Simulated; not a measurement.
Method: DFT PBE, scalar-relativistic, plane waves, PAW. Settings: cutoff 420 eV, Γ-centred meshes spaced at most about 0.3 Å⁻¹, and about 0.25 Å⁻¹ or finer for metals (2π included), Gaussian smearing. Collinear spin in cells that started with moments and kept them past the coarse steps, no spin elsewhere.

Each of these unrelaxed guesses is relaxed in cell and atoms within its symmetry. A guess keeps its type if space group and coordination stay and the shape of the cell changes little (axis ratios within about 15 %, angles within 6°); the volume may change.

1. PtWSe4 (collinear spin from parallel moments)

```
CELL_PARAMETERS angstrom
2.90107 -5.02843 0.00000
2.90107 5.02843 0.00000
0.00000 0.00000 4.70197
ATOMIC_POSITIONS crystal
Pt 0.00000 0.00000 0.50000
W 0.50000 0.50000 0.00000
Se 0.17008 0.82992 0.00000
Se 0.82992 0.17008 0.00000
Se 0.00000 0.50000 0.50000
Se 0.50000 0.00000 0.50000
```

2. InTe4W

```
CELL_PARAMETERS angstrom
4.72021 0.00000 0.00000
0.00000 4.72021 0.00000
0.00000 0.00000 6.79287
ATOMIC_POSITIONS crystal
In 0.00000 0.00000 0.00000
Te 0.50000 0.00000 0.73275
Te 0.00000 0.50000 0.26725
Te 0.50000 0.00000 0.26725
Te 0.00000 0.50000 0.73275
W 0.50000 0.50000 0.50000
```

3. CaZr3N2

```
CELL_PARAMETERS angstrom
3.43185 0.00000 0.00000
0.00000 3.43185 0.00000
0.00000 0.00000 7.52136
ATOMIC_POSITIONS crystal
Ca 0.00000 0.00000 0.00000
Zr 0.50000 0.50000 0.00000
Zr 0.00000 0.50000 0.38200
Zr 0.50000 0.00000 0.61800
N 0.00000 0.50000 0.73400
N 0.50000 0.00000 0.26600
```

4. Ga2GeSe3

```
CELL_PARAMETERS angstrom
5.91285 0.00000 0.00000
-2.95643 5.12068 0.00000
0.00000 0.00000 4.89992
ATOMIC_POSITIONS crystal
Ga 0.66667 0.33333 0.31210
Ga 0.33333 0.66667 0.68790
Ge 0.00000 0.00000 0.50000
Se 0.50000 0.00000 0.00000
Se 0.00000 0.50000 0.00000
Se 0.50000 0.50000 0.00000
```

5. SiS3

```
CELL_PARAMETERS angstrom
3.76182 -4.77876 0.00000
3.76182 4.77876 0.00000
0.00000 0.00000 2.49155
ATOMIC_POSITIONS crystal
Si 0.50000 0.50000 0.00000
S 0.00000 0.00000 0.00000
S 0.19446 0.80554 0.00000
S 0.80554 0.19446 0.00000
```

Problem. Which keep their type?

Solution. Guesses 2 and 3 keep their type.

| guess | kept | start group | end group | V start (Å³/atom) | V end | b/a and c/a, end over start | nearest neighbours start | nearest neighbours end |
| --- | --- | --- | --- | --- | --- | --- | --- | --- |
| 1 | no | Cmmm | Cmmm | 22.9 | 28.4 | 0.93, 2.01 | Pt 8, Se 6/8, W 18 | Pt 4, Se 4/6, W 6 |
| 2 | yes | P4/mmm | P4/mmm | 25.2 | 29.0 | 1.00, 1.12 | In 8, Te 5, W 8 | In 8, Te 5, W 8 |
| 3 | yes | P-4m2 | P-4m2 | 14.8 | 15.0 | 1.00, 0.90 | Ca 8, N 9, Zr 5/8 | Ca 8, N 9, Zr 5/8 |
| 4 | no | P-3m1 | P6/mmm | 24.7 | 24.5 | - | Ga 3, Ge 18, Se 2 | Ga 6, Ge 2, Se 4 |
| 5 | no | Cmmm | Cmmm | 22.4 | 17.1 | 1.87, 1.55 | S 1/2, Si 2 | S 4/5, Si 6 |

Neighbours count within 15 % of an atom's shortest distance; end groups are read at 0.02 Å (0.05 Å in metals).

No dispersion correction is applied, so the spacing and binding between layers, chains or molecules are poorly described (PtWSe4 Cmmm). These runs have no spin–orbit coupling, which can matter for Pt, Te and W. A magnetic state wasn't ruled out in cells without spin, among them InTe4W P4/mmm. The magnetic state reached may not be the lowest. Cells relaxed within their symmetry can be saddle points.

In counts of neighbours, a slash parts the counts of unlike sites.

Timing: 5 of the runs behind this (PBE cell relaxation; inputs of 4 to 6 atoms) needed 2.5 to 45 min of wall time each (median 5.5 min), on one thread of Intel Xeon at 2.5 GHz (Skylake/Cascade Lake). Launch command: `dft run input.yaml --threads 1 --pin off --max-ram 2560MiB --backend cpu --events-out ev --progress --plain --runs-dir out`. The hosts were shared, so the times are rough. The program was a development build.
